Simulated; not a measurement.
A free-standing Janus 2H monolayer of BiTeI, relaxed with r2SCAN in a PAW code. The sheet's in-plane cell has a = 4.277 Å, b = 4.277 Å (γ = 120.0°), and its outermost atoms lie 4.04 Å apart along the normal. Around Bi lie 3 Te at 3.06 Å and 3 I at 3.33 Å; around Te lie 3 Bi at 3.06 Å; around I lie 3 Bi at 3.33 Å.

The axes x, y and z are those of this cell:
```
CELL_PARAMETERS angstrom
4.27670 0.00000 0.00000
-2.13835 3.70374 0.00000
0.00000 0.00000 31.31659
ATOMIC_POSITIONS crystal
Bi 0.33333 0.66667 0.29189
Te 0.66667 0.33333 0.34971
I 0.66667 0.33333 0.22056
```
Periodic in the plane only; c spans the vacuum.

Unstrained: The PBE gap is indirect, 1.652 eV (Γ to K), below the direct gap of 2.055 eV at Γ–K (0.30 of the way from Γ). r2SCAN gives an indirect gap of 1.856 eV, from Γ–K (0.30 of the way from Γ) to K; the least direct gap is 2.260 eV at Γ–K (0.25 of the way from Γ). Meshes: PBE 12×12×1, r2SCAN 12×12×1. Strains are changes of length per length. After each strain the atoms were relaxed again with r2SCAN within the symmetry that the strain leaves, so tilts or polar shifts that break it weren't tested; points keep the names that they have in the unstrained zone. No spin polarisation and no zero-point or thermal motion; the cell was built from a prototype and may be hypothetical.

Problem. Apply in-plane biaxial -2.5 %. How far does the gap move, against the unstrained cell?

Solution. PBE: the gap goes from 1.652 to 1.313 eV (-0.339 eV). r2SCAN: the gap goes from 1.856 to 1.527 eV (-0.329 eV); the edges go from Γ–K (0.30) → K to Γ → K. The r2SCAN energy rises by 9.1 meV an atom.

Problem. Apply in-plane biaxial +3.0 %. How far does the gap move, against the unstrained cell?

Solution. PBE: the gap goes from 1.652 to 1.916 eV (+0.264 eV); the edges move from Γ → K to Γ → M. r2SCAN: the gap goes from 1.856 to 2.168 eV (+0.312 eV); the edges go from Γ–K (0.30) → K to Γ–K (0.30) → M. The r2SCAN energy rises by 13.4 meV an atom.

Problem. Estimate what in-plane biaxial -1.0 % does to the gap.

Solution. PBE: the gap goes from 1.652 to 1.523 eV (-0.129 eV). r2SCAN: the gap goes from 1.856 to 1.729 eV (-0.127 eV). The r2SCAN energy rises by 1.3 meV an atom.

Spin-orbit coupling is left out; in compounds of Pb, Bi, Tl or Hg it can lower a gap by up to about 1 eV, split its edges or invert the bands.

Where an edge lies off the special points, it is a point of the mesh or the k point where a search put PBE's edge or least direct gap, reused for the other functionals, whose own edges may lie a little apart.

For some runs the program warns that the potential is rough where the density is thin, which bears on empty states near the vacuum.

Wall time of the runs with 3 atoms in the input: PBE single point (4 runs), 15 to 38 s each; r2SCAN single point (4 runs), 33 to 64 s each. They ran on 4 threads of AMD EPYC (Zen 3). Launch command: `dft run input.yaml --threads 4 --pin off --max-ram 5529MiB --backend cpu --events-out ev --progress --plain --runs-dir out`. This isn't a like-for-like benchmark. The hosts were shared, so the times are rough. The program was a development build.
